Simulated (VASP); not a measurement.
# ZnS (P6_3mc) in VASP: notebook

The runs below take ZnS through single point, relaxation of cell and atoms, with RPBE+D3(BJ), PBE.

Program: VASP 6.6.1. These are calculated values, not measurements. Logs are shortened: lines on timing, memory, paths and dates and some standing lists are left out, and cuts for length are marked.

**Experimental background.**

A printed reference work, monograph reports, for a bulk crystal of ZnS at 4 K: band gap 3.911 eV (direct).

The runs below are set against these values where they give the same quantity.

### Step 1. The cell of the first run

The structure is hexagonal, space group P6_3mc (No. 186). Conventional cell: a = 3.712 Å, b = 3.712 Å, c = 6.076 Å, α = 90.00°, β = 90.00°, γ = 120.00°. Within 3.0 Å of Zn (site symmetry 3m) lie 4 S at 2.27 to 2.28 Å. Within 3.0 Å of S (site symmetry 3m) lie 4 Zn at 2.27 to 2.28 Å.

### Step 2. Single point, RPBE+D3(BJ)

File INCAR:

```
PREC = Accurate
ENCUT = 520
EDIFF = 1E-6
ISMEAR = 0
SIGMA = 0.01
LREAL = F
LASPH = T
NELM = 100
ALGO = Normal
ISIF = 2
LWAVE = F
LCHARG = T
GGA = RP
IVDW = 12
LELF = T
LVHAR = T
NBANDS = 26
```

File KPOINTS:

```
Automatic mesh
0
Gamma
  8 8 5
```

File POSCAR:

```
ZnS
1.0
    3.7122298222      0.0000000000      0.0000000000
   -1.8561149111      3.2148853307      0.0000000000
    0.0000000000      0.0000000000      6.0763834264
Zn S
2 2
Direct
    0.6666666667      0.3333333333      0.5051099797
    0.3333333333      0.6666666667      0.0051099797
    0.6666666667      0.3333333333      0.8798900203
    0.3333333333      0.6666666667      0.3798900203
```

Potentials or basis: VASP PAW PBE potentials, release 64 (Zn, S).

Started as:

```bash
> cat potpaw_PBE.64/Zn/POTCAR potpaw_PBE.64/S/POTCAR > POTCAR
> mpirun -np 1 vasp_std > vasp.out
```

OUTCAR:

```text
PREC = Accurate
   ENCUT = 520
   EDIFF = 1E-6
   ISMEAR = 0
   LREAL = F
   LASPH = T
   NELM = 100
   ISIF = 2
   GGA = RP
   IVDW = 12
 IVDW          = 12

 ion  position               nearest neighbor table
   1  0.667  0.333  0.505-   4 2.27   4 2.27   4 2.27   3 2.28
   2  0.333  0.667  0.005-   3 2.27   3 2.27   3 2.27   4 2.28
   3  0.667  0.333  0.880-   2 2.27   2 2.27   2 2.27   1 2.28
   4  0.333  0.667  0.380-   1 2.27   1 2.27   1 2.27   2 2.28

  LATTYP: Found a hexagonal cell.
 ALAT       =     3.7122298222
 C/A-ratio  =     1.6368553989

  Lattice vectors:

 A1 = (   3.7122298222,   0.0000000000,   0.0000000000)
 A2 = (  -1.8561149111,   3.2148853307,   0.0000000000)
 A3 = (   0.0000000000,   0.0000000000,   6.0763834264)

Analysis of symmetry for initial positions (statically):
=====================================================================
 Subroutine PRICEL returns:
 Original cell was already a primitive cell.

 Routine SETGRP: Setting up the symmetry group for a
 hexagonal supercell.

 Subroutine GETGRP returns: Found 12 space group operations
 (whereof  6 operations were pure point group operations)
 out of a pool of 24 trial point group operations.

The static configuration has the point symmetry C_3v.
 The point group associated with its full space group is C_6v.

Analysis of symmetry for dynamics (positions and initial velocities):
=====================================================================
 Subroutine PRICEL returns:
 Original cell was already a primitive cell.

 Routine SETGRP: Setting up the symmetry group for a
 hexagonal supercell.

 Subroutine GETGRP returns: Found 12 space group operations
 (whereof  6 operations were pure point group operations)
 out of a pool of 24 trial point group operations.

The dynamic configuration has the point symmetry C_3v.
 The point group associated with its full space group is C_6v.

 Subroutine INISYM returns: Found 12 space group operations
 (whereof  6 operations are pure point group operations),
 and found     1 'primitive' translations

----------------------------------------------------------------------------------------

                                     Primitive cell

  volume of cell :      72.5179

  direct lattice vectors                    reciprocal lattice vectors
     3.712229822  0.000000000  0.000000000     0.269379874  0.155526542  0.000000000
    -1.856114911  3.214885331  0.000000000     0.000000000  0.311053085  0.000000000
     0.000000000  0.000000000  6.076383426     0.000000000  0.000000000  0.164571577

  length of vectors
     3.712229822  3.712229822  6.076383426     0.311053085  0.311053085  0.164571577

  position of ions in fractional coordinates (direct lattice)
     0.666666667  0.333333333  0.505109980
     0.333333333  0.666666667  0.005109980
     0.666666667  0.333333333  0.879890020
     0.333333333  0.666666667  0.379890020

  ion indices of the primitive-cell ions
   primitive index   ion index
                 1           1
                 2           2
                 3           3
                 4           4

----------------------------------------------------------------------------------------

 KPOINTS: Automatic mesh

Automatic generation of k-mesh.
 Grid dimensions read from file:
 generate k-points for:    8    8    5

 Generating k-lattice:

  Cartesian coordinates                     Fractional coordinates (reciprocal lattice)
     0.033672484  0.019440818  0.000000000     0.125000000  0.000000000  0.000000000
     0.000000000  0.038881636  0.000000000     0.000000000  0.125000000  0.000000000
     0.000000000  0.000000000  0.032914315     0.000000000  0.000000000  0.200000000

  Length of vectors
     0.038881636  0.038881636  0.032914315

  Shift w.r.t. Gamma in fractional coordinates (k-lattice)
     0.000000000  0.000000000  0.000000000

 Subroutine IBZKPT returns following result:
 ===========================================

 Found     30 irreducible k-points:

 Following reciprocal coordinates:
            Coordinates               Weight
  0.000000  0.000000  0.000000      1.000000
  0.125000  0.000000  0.000000      6.000000
  0.250000  0.000000  0.000000      6.000000
  0.375000 -0.000000  0.000000      6.000000
  0.500000  0.000000  0.000000      3.000000
  0.125000  0.125000  0.000000      6.000000
[... 16 lines left out ...]
  0.250000  0.000000  0.400000     12.000000
  0.375000 -0.000000  0.400000     12.000000
 [... further k-points ...]
   k-points           NKPTS =     30   k-points in BZ     NKDIM =     30   number of bands    NBANDS=     26
   number of dos      NEDOS =    301   number of ions     NIONS =      4
   total plane-waves  NPLWV =  37632
   dimension x,y,z NGX =    28 NGY =   28 NGZ =   48
   dimension x,y,z NGXF=    56 NGYF=   56 NGZF=   96
   ions per type =               2   2
   NGX,Y,Z   is equivalent  to a cutoff of  12.54, 12.54, 13.13 a.u.
   NGXF,Y,Z  is equivalent  to a cutoff of  25.08, 25.08, 26.26 a.u.
 SYSTEM =  unknown system
   PREC   = accura    normal or accurate (medium, high low for compatibility)
   ISTART =      0    job   : 0-new  1-cont  2-samecut
   ICHARG =      2    charge: 1-file 2-atom 10-const
   ISPIN  =      1    spin polarized calculation?
   LNONCOLLINEAR =      F non collinear calculations
   LSORBIT =      F    spin-orbit coupling
   LASPH  =      T    aspherical Exc in radial PAW
   ENCUT  =  520.0 eV  38.22 Ry    6.18 a.u.   6.90  6.90 11.30*2*pi/ulx,y,z
   NELM   =    100;   NELMIN=  2; NELMDL= -5     # of ELM steps
   EDIFF  = 0.1E-05   stopping-criterion for ELM
   LREAL  =      F    real-space projection
   EDIFFG = 0.1E-04   stopping-criterion for IOM
   NSW    =      0    number of steps for IOM
   IBRION =     -1    ionic relax: 0-MD 1-quasi-New 2-CG
   NFREE  =      0    steps in history (QN), initial steepest desc. (CG)
   ISIF   =      2    stress and relaxation
   ISYM   =      2    0-nonsym 1-usesym 2-fastsym
   POTIM  = 0.5000    time-step for ionic-motion
   TEBEG  =    0.0;   TEEND  =   0.0 temperature during run
   PSTRESS=    0.0 pullay stress
   NELECT =      36.0000    total number of electrons
   NUPDOWN=      -1.0000    fix difference up-down
   EMIN   =  10.00;   EMAX   =-10.00  energy-range for DOS
   EFERMI =   0.00;   METHOD = LEGACY
   ISMEAR =     0;   SIGMA  =   0.01  broadening in eV -4-tet -1-fermi 0-gaus
   EFERMI_NEDOS =   21; number of points for ismear=-14 and -15
   IALGO  =     38    algorithm
   IMIX   =      4    mixing-type and parameters
     AMIX     =   0.40;   BMIX     =  1.00
     AMIX_MAG =   1.60;   BMIX_MAG =  1.00
  volume/ion in A,a.u.               =      18.13       122.34
  Fermi-wavevector in a.u.,A,eV,Ry     =   1.296265  2.449586 22.861913  1.680303
  Thomas-Fermi vector in A             =   2.427732
   LORBIT       =      0    0 simple, 1 ext, 2 COOP (PROOUT), +10 PAW based schemes
   GGA     = RP    functional components
   LHFCALC =     F    Hartree Fock is set to
   AEXX    =    0.0000 exact exchange contribution
   IVDW    =    12    specifies the selected vdW correction
   LEPSILON=     F    determine dielectric tensor
   LRPA    =     F    only Hartree local field effects (RPA)
 non-spin polarized calculation
 Gauss-broadening in eV      SIGMA  =   0.01
  energy-cutoff  :      520.00
  volume of cell :       72.52
 maximum number of plane-waves:      1972
 NGX is ok and might be reduce to    28

 number of electron      36.0000006 magnetization

 Free energy of the ion-electron system (eV)
  ---------------------------------------------------
  ext. energy  EPLUGINS =         0.00000000
  ---------------------------------------------------
  free energy    TOTEN  =       -12.00883321 eV

  energy without entropy =      -12.00883321  energy(sigma->0) =      -12.00883321

 E-fermi :   3.1360     XC(G=0):  -9.8238

 val. band max:        3.0597682578   @ k =   0.0000   0.0000   0.0000
 cond. band min:       5.8080731424   @ k =   0.0000   0.0000   0.0000
 fundamental gap:      2.7483048846
 Fermi energy:         3.1360073345

 k-point     1 :       0.0000    0.0000    0.0000
  band No.  band energies     occupation
      1     -10.7171      2.00000
      2      -9.6291      2.00000
      3      -3.6104      2.00000
      4      -3.5960      2.00000
      5      -3.5960      2.00000
      6      -3.4999      2.00000
[... 18 lines left out ...]
     25      10.8073      0.00000
     26      12.9370      0.00000

 k-point     2 :       0.1250    0.0000    0.0000
  band No.  band energies     occupation
      1     -10.5981      2.00000
      2      -9.5621      2.00000
      3      -3.6143      2.00000
      4      -3.5817      2.00000
      5      -3.5716      2.00000
      6      -3.4897      2.00000
[... 18 lines left out ...]
     25      11.3269      0.00000
     26      11.9023      0.00000

 k-point     3 :       0.2500    0.0000    0.0000
  band No.  band energies     occupation
      1     -10.2767      2.00000
      2      -9.4057      2.00000
      3      -3.6368      2.00000
      4      -3.5398      2.00000
      5      -3.5203      2.00000
      6      -3.4267      2.00000
[... 18 lines left out ...]
     25      11.8220      0.00000
     26      12.2184      0.00000

 k-point     4 :       0.3750   -0.0000    0.0000
  band No.  band energies     occupation
      1      -9.8748      2.00000
      2      -9.2819      2.00000
      3      -3.6295      2.00000
      4      -3.4872      2.00000
      5      -3.4837      2.00000
      6      -3.2830      2.00000
[... 18 lines left out ...]
     25      12.2286      0.00000
     26      13.9160      0.00000

 k-point     5 :       0.5000    0.0000    0.0000
  band No.  band energies     occupation
      1      -9.6512      2.00000
      2      -9.2706      2.00000
      3      -3.6166      2.00000
      4      -3.4734      2.00000
      5      -3.3811      2.00000
      6      -3.3102      2.00000
[... 18 lines left out ...]
     25      12.4826      0.00000
     26      15.0521      0.00000

 k-point     6 :       0.1250    0.1250    0.0000
  band No.  band energies     occupation
      1     -10.3772      2.00000
      2      -9.4501      2.00000
      3      -3.6157      2.00000
      4      -3.5505      2.00000
      5      -3.5415      2.00000
      6      -3.4640      2.00000
[... 427 lines left out ...]
 k-point    21 :       0.0000    0.0000    0.4000
  band No.  band energies     occupation
      1     -10.3868      2.00000
      2     -10.0551      2.00000
      3      -3.6301      2.00000
      4      -3.5716      2.00000
      5      -3.5715      2.00000
      6      -3.5685      2.00000
[... 18 lines left out ...]
     25      10.0464      0.00000
     26      10.9291      0.00000

 k-point    22 :       0.1250    0.0000    0.4000
  band No.  band energies     occupation
      1     -10.2801      2.00000
      2      -9.9634      2.00000
      3      -3.6455      2.00000
      4      -3.5988      2.00000
      5      -3.5426      2.00000
      6      -3.5410      2.00000
[... 18 lines left out ...]
     25      10.5222      0.00000
     26      11.1466      0.00000

 k-point    23 :       0.2500    0.0000    0.4000
  band No.  band energies     occupation
      1      -9.9993      2.00000
      2      -9.7312      2.00000
      3      -3.6686      2.00000
      4      -3.6222      2.00000
      5      -3.4754      2.00000
      6      -3.4571      2.00000
[... 18 lines left out ...]
     25      11.3538      0.00000
     26      11.6337      0.00000

 k-point    24 :       0.3750   -0.0000    0.4000
  band No.  band energies     occupation
      1      -9.6712      2.00000
      2      -9.4870      2.00000
      3      -3.6697      2.00000
      4      -3.6228      2.00000
      5      -3.4160      2.00000
      6      -3.3512      2.00000
[... 18 lines left out ...]
     25      12.5643      0.00000
     26      12.6825      0.00000

 [... further k-points ...]

------------------------ aborting loop because EDIFF is reached ----------------------------------------

 Edisp (eV)   -4.90732

 E8    (eV) :    -2.7963

  FORCE on cell =-STRESS in cart. coord.  units (eV):
  Direction    XX          YY          ZZ          XY          YZ          ZX
  --------------------------------------------------------------------------------------
  -------------------------------------------------------------------------------------
  Total       0.08562     0.08562     0.08626     0.00000    -0.00000     0.00000
  in kB       1.89157     1.89157     1.90571     0.00000    -0.00000     0.00000
  external pressure =        1.90 kB  Pullay stress =        0.00 kB

 VOLUME and BASIS-vectors are now :
 -----------------------------------------------------------------------------
  energy-cutoff  :      520.00
  volume of cell :       72.52
      direct lattice vectors                 reciprocal lattice vectors
     3.712229822  0.000000000  0.000000000     0.269379874  0.155526542  0.000000000
    -1.856114911  3.214885331  0.000000000     0.000000000  0.311053085  0.000000000
     0.000000000  0.000000000  6.076383426     0.000000000  0.000000000  0.164571577

 POSITION                                       TOTAL-FORCE (eV/Angst)
 -----------------------------------------------------------------------------------
      1.85611      1.07163      3.06924         0.000000     -0.000000      0.000714
     -0.00000      2.14326      0.03105        -0.000000      0.000000      0.000714
      1.85611      1.07163      5.34655         0.000000      0.000000     -0.000714
     -0.00000      2.14326      2.30836         0.000000      0.000000     -0.000714
 -----------------------------------------------------------------------------------
    total drift:                               -0.000001     -0.000001     -0.000555

  FREE ENERGIE OF THE ION-ELECTRON SYSTEM (eV)
  ---------------------------------------------------
  free  energy   TOTEN  =       -16.9161543504 eV

  energy  without entropy=      -16.9161543504  energy(sigma->0) =      -16.91615435
```

It took 23 s on 1 thread of Intel Xeon 6975P-C (Granite Rapids), shared host; peak memory 0.22 GiB.

Results:

* Free energy: -16.9162 eV
* Pressure: 0.2 GPa
* Band gap on the k mesh: 2.75 eV
* Dispersion energy per atom: -1.227 eV

Levels at points of the mesh, in eV from the valence-band top:
```csv
k point,band 15,band 16,band 17,band 18,band 19,band 20,band 21,band 22
"(0.00, 0.00, 0.00)",-1.02,-0.08,0.00,0.00,2.75,3.33,6.28,6.28
"(0.50, 0.00, 0.00)",-3.63,-2.53,-1.90,-1.00,3.68,4.55,5.16,6.90
```

Caveat: the dispersion term is far too large for a dense solid, which distorts pressure and volume; the PAW data sets were made with another functional, which shifts forces and pressure a little.

[end of part 1 of 2]
